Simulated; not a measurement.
## Two states of GdCo2B

```xyz
4
Lattice="-0.0091 3.6334 -0.0205 3.6386 -0.0091 0.0096 1.8021 1.8391 -4.7303" Properties=species:S:1:pos:R:3 pbc="T T T"
Gd    3.5659    3.6040   -0.0267
Co    1.8020    3.6569   -2.4972
Co    3.5925    1.8802   -2.3530
B     1.8516    1.6737   -1.1530
```

Level: PBE; 420 eV; 5×5×4 (shifted by 0, 0.5, 0.5 steps) mesh; fermi-dirac occupations (width 0.1316 eV); the program, fixed geometry.

State A: Gd1 up, Co2 down, Co3 down (collinear spin). State B: Gd1 up, Co2 up, Co3 up (collinear spin).

Compare the two self-consistent states.

State A is lower by 10.2 meV an atom at zero smearing.

```tsv
state	free energy (meV/atom)	largest moment in a small sphere (μB)	net moment (μB/cell)	gap on mesh (eV)	pressure (GPa)	largest force (eV/Å)
A	0.0	6.97	5.59	metal	-10.2	2.55
B	10.2	6.87	8.43	metal	-10.5	2.59
```

Origin: a cell with a point defect, so it need not be a known compound. Caveats: the k mesh is coarse if the cell is a metal; atoms or cell far from equilibrium; f shells without a U or exact exchange are poorly placed.

Time and hardware: of two timed runs behind this (inputs of 4 atoms), the shorter needed 52 s of wall time and the longer 53 s, on one thread (processor not recorded). The program was a development build.
